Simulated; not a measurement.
## A series in volume per atom on AsO2

Equation of state of a cubic crystal from periodic Kohn-Sham density functional theory without spin; pressure corrected for the finite basis. The results are calculated, by a development build.

Cell of the first row (space group Fm-3m, No. 225):
```
CELL_PARAMETERS angstrom
0.00000 2.43810 2.43810
2.43810 0.00000 2.43810
2.43810 2.43810 0.00000
ATOMIC_POSITIONS crystal
As 0.00000 0.00000 0.00000
O 0.25000 0.25000 0.25000
O 0.75000 0.75000 0.75000
```

Settings of every row: formula AsO2; structure type fluorite; functional r2SCAN; spin treatment none; k mesh 12x12x12; occupation method fermi-dirac; occupation width 0.1 eV; wave cutoff 700 eV; datasets hard PAW; density cutoff ratio 4; xc grid level 2.

Limits: a cubic model structure, not a phase known at ambient conditions; pseudopotentials made with PBE, not this functional; the SCF threshold is loose for a stress in some rows.

| row | volume per atom (Å³) | pressure (GPa) | energy above lowest point (meV/atom) |
| --- | --- | --- | --- |
| 1 | 9.662 | 9.395 | 11.58 |
| 2 | 9.977 | 2.564 | 0 |
| 3 | 10.292 | ? | ? |
| 4 | 10.607 | -8.12 | 12.09 |
| 5 | 10.922 | -12.259 | 32.24 |

Question: what pressure and energy above lowest point should row 3 give?

Worked fit of pressure. Take u = (V_r/V)^(2/3) − 1 with V_r = 10.292 Å³ an atom, which is twice the finite (Eulerian) strain; such expansions in the strain, on which the Birch-Murnaghan equation of state is built, carry the rest volume and the bulk modulus. The shown rows have u = 0.04301, 0.02094, -0.0199, -0.03883. Least squares give pressure = −3.2243 + 261.355 × u + 742.54 × u² GPa; a straight line predicts inner rows, each left out in turn, worse (root mean square 0.72 against 0.027 GPa). The rows lie off it by 0.005, -0.010, 0.011, -0.006 (root mean square 0.0084 GPa). The pressure vanishes at u = 0.0119, or V = 10.11 Å³ an atom, and there the bulk modulus at fixed shape and fractions is B = −V dP/dV = (2/3)(1 + u) dP/du = 188 GPa. The withheld row has u = 0, so the fit gives −3.2243 + 261.355 × (0) + 742.54 × (0)² = -3.224 GPa.

The calculation gave -3.222 GPa. The fit lies 0.002 GPa (0.0092 % of the column's range) below it; its largest miss of a shown row is 0.011 GPa.

Worked fit of energy above lowest point. Take u = (V_r/V)^(2/3) − 1 with V_r = 10.292 Å³ an atom, which is twice the finite (Eulerian) strain; such expansions in the strain, on which the Birch-Murnaghan equation of state is built, carry the rest volume and the bulk modulus. The shown rows have u = 0.04301, 0.02094, -0.0199, -0.03883. Least squares give energy above lowest point = 0.794 − 307.2 × u + 12961.8 × u² meV/atom; a straight line predicts inner rows, each left out in turn, worse (root mean square 13 against 0.12 meV/atom). The rows lie off it by 0.02, -0.04, 0.05, -0.03 (root mean square 0.037 meV/atom). Its lowest point lies at u = 0.0119, or V = 10.11 Å³ an atom, and the curvature there gives the bulk modulus at fixed shape and fractions, B = (4/9)(1 + u)² E″(u)/V = 187 GPa. The withheld row has u = 0, so the fit gives 0.794 − 307.2 × (0) + 12961.8 × (0)² = 0.79 meV/atom.

The calculation gave 0.8 meV/atom. The fit lies 0.01 meV/atom (1.3 % of the value, 0.031 % of the column's range) below it, one unit of the last digit.
